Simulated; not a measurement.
The calculation used DFT PBE, scalar-relativistic, plane waves, PAW.

Levels along Γ–M–K–Γ–A–L–H–A | L–M | H–K, in eV from the Fermi level, sorted by energy at each point. Points in fractions of the primitive reciprocal vectors: Γ (0.000 0.000 0.000), M (0.500 0.000 0.000), K (0.333 0.333 0.000), A (0.000 0.000 0.500), L (0.500 0.000 0.500), H (0.333 0.333 0.500).
```tsv
point	k (1/Å, with 2π)	band 6	band 7	band 8	band 9	band 10	band 11	band 12
Γ	0.000	-4.23	-3.29	-3.29	0.10	3.17	3.17	5.54
-	0.177	-4.19	-3.47	-3.17	-0.30	3.12	3.61	5.26
-	0.355	-4.42	-3.58	-2.81	-1.09	2.99	4.51	4.60
-	0.532	-5.08	-3.32	-2.28	-1.90	2.81	3.89	4.92
-	0.710	-5.79	-3.11	-2.59	-1.65	2.62	3.51	4.66
-	0.887	-6.39	-3.17	-3.12	-1.05	2.46	3.73	4.50
-	1.064	-6.81	-3.44	-3.39	-0.62	2.34	4.38	4.44
M	1.242	-6.96	-3.55	-3.50	-0.47	2.30	4.43	4.76
-	1.344	-6.95	-3.54	-3.53	-0.46	2.19	4.25	4.76
-	1.446	-6.90	-3.60	-3.51	-0.41	1.89	3.85	4.63
-	1.549	-6.83	-3.74	-3.48	-0.29	1.51	3.38	4.38
-	1.651	-6.73	-3.96	-3.44	-0.04	1.15	2.92	4.03
-	1.754	-6.62	-4.20	-3.40	0.33	0.87	2.50	3.65
-	1.856	-6.53	-4.42	-3.39	0.69	0.74	2.15	3.32
K	1.958	-6.49	-4.50	-3.38	0.63	0.96	2.00	3.17
-	2.163	-6.56	-4.18	-3.37	0.32	0.83	2.17	3.87
-	2.368	-6.46	-3.53	-3.22	-0.66	1.34	2.44	4.80
-	2.573	-6.04	-3.06	-2.85	-1.52	1.95	2.91	4.89
-	2.778	-5.36	-3.15	-2.21	-2.13	2.50	3.55	4.84
-	2.982	-4.58	-3.52	-2.69	-1.34	2.89	4.37	4.85
-	3.187	-4.19	-3.52	-3.13	-0.41	3.10	3.74	5.18
Γ	3.392	-4.23	-3.29	-3.29	0.10	3.17	3.17	5.54
-	3.550	-4.29	-3.24	-3.24	0.07	2.74	2.74	5.80
-	3.707	-4.56	-3.07	-3.07	0.16	1.88	1.88	6.10
-	3.865	-5.15	-2.82	-2.82	0.58	1.01	1.01	6.04
-	4.023	-6.02	-2.52	-2.52	0.28	0.28	1.39	5.64
-	4.180	-7.03	-2.24	-2.24	-0.24	-0.24	2.39	5.10
-	4.338	-8.01	-2.05	-2.05	-0.50	-0.50	3.27	4.66
A	4.495	-8.55	-1.99	-1.99	-0.57	-0.57	3.62	4.48
-	4.673	-8.38	-2.17	-2.10	-0.81	-0.41	3.80	4.47
-	4.850	-7.92	-2.59	-2.40	-1.30	0.09	4.18	4.51
-	5.028	-7.28	-3.09	-2.84	-1.69	0.87	4.58	4.76
-	5.205	-6.72	-3.57	-3.33	-1.65	1.88	4.92	5.21
-	5.382	-6.43	-3.94	-3.76	-1.04	2.98	5.15	5.78
-	5.560	-6.37	-4.18	-4.05	-0.18	3.93	5.22	6.29
L	5.737	-6.37	-4.26	-4.15	0.27	4.33	5.20	6.51
-	5.840	-6.32	-4.83	-3.59	0.18	4.46	5.19	6.47
-	5.942	-6.17	-5.42	-3.01	-0.04	4.77	5.21	6.38
-	6.044	-5.97	-5.96	-2.51	-0.30	4.86	5.55	6.29
-	6.147	-6.43	-5.73	-2.11	-0.52	4.73	6.14	6.22
-	6.249	-6.79	-5.52	-1.82	-0.64	4.55	6.20	6.74
-	6.351	-7.02	-5.39	-1.66	-0.66	4.39	6.21	7.24
H	6.454	-7.10	-5.35	-1.61	-0.64	4.32	6.22	7.45
-	6.659	-6.81	-5.47	-1.75	-0.86	4.61	6.11	6.60
-	6.864	-6.07	-5.75	-2.04	-1.45	4.83	5.04	5.74
-	7.068	-6.22	-5.06	-2.29	-1.93	3.02	5.03	5.24
-	7.273	-6.93	-3.96	-2.39	-1.94	1.47	4.74	4.79
-	7.478	-7.72	-2.94	-2.31	-1.49	0.33	4.31	4.52
-	7.683	-8.33	-2.24	-2.11	-0.88	-0.35	3.85	4.46
A	7.888	-8.55	-1.99	-1.99	-0.57	-0.57	3.62	4.48
L	7.888	-6.37	-4.26	-4.15	0.27	4.33	5.20	6.51
-	8.045	-6.50	-4.15	-4.06	0.18	4.29	4.71	6.59
-	8.203	-6.79	-3.94	-3.81	-0.10	3.97	4.19	6.58
-	8.361	-7.03	-3.96	-3.27	-0.61	3.64	4.03	6.49
-	8.518	-7.12	-4.11	-2.55	-1.30	3.79	3.82	5.86
-	8.676	-7.07	-4.20	-2.07	-1.71	3.36	4.26	5.00
-	8.833	-6.99	-4.01	-2.84	-0.89	2.70	4.55	4.64
M	8.991	-6.96	-3.55	-3.50	-0.47	2.30	4.43	4.76
H	8.991	-7.10	-5.35	-1.61	-0.64	4.32	6.22	7.45
-	9.149	-6.99	-5.29	-1.94	-0.67	4.14	6.21	7.42
-	9.306	-6.69	-5.13	-2.77	-0.73	3.70	6.05	7.44
-	9.464	-6.23	-4.84	-3.83	-0.78	3.17	5.58	6.17
-	9.621	-5.65	-4.88	-4.43	-0.75	2.69	4.70	4.87
-	9.779	-5.74	-5.08	-3.96	-0.55	2.31	3.27	4.07
-	9.937	-6.30	-4.66	-3.55	-0.06	1.95	2.08	3.42
K	10.094	-6.49	-4.50	-3.38	0.63	0.96	2.00	3.17
```

The cell has space group P-6m2, 2 atoms and 18 electrons in the valence of the PAW potentials, and holds 2 elements, among them W; it is relaxed at this level.

Cutoff 420 eV, k mesh 18×18×16. No spin polarisation.

Task: Which material gives these bands?

Result: WC, conventional cell a = 2.922 Å, b = 2.922 Å, c = 2.847 Å, α = 90.00°, β = 90.00°, γ = 120.00°. Other compounds weren't ruled out.

Spin-orbit coupling is left out, which matters for the bands of heavy elements.

The cell was reached from a generator's guess, though it ends in a space group that the part of the Crystallography Open Database at hand lists for this formula.

Wall time of the runs with 2 atoms in the input, where recorded: PBE single point, 33 s; PBE cell relaxation (2 runs), 45 to 62 s each. They ran on one thread of Arm Neoverse V2. Launch command: `dft run input.yaml --threads 1 --pin off --max-ram 2560MiB --backend cpu --events-out ev --progress --plain --runs-dir out`. The times give a sense of scale, and aren't a controlled comparison. The hosts were shared, and the program was a development build.
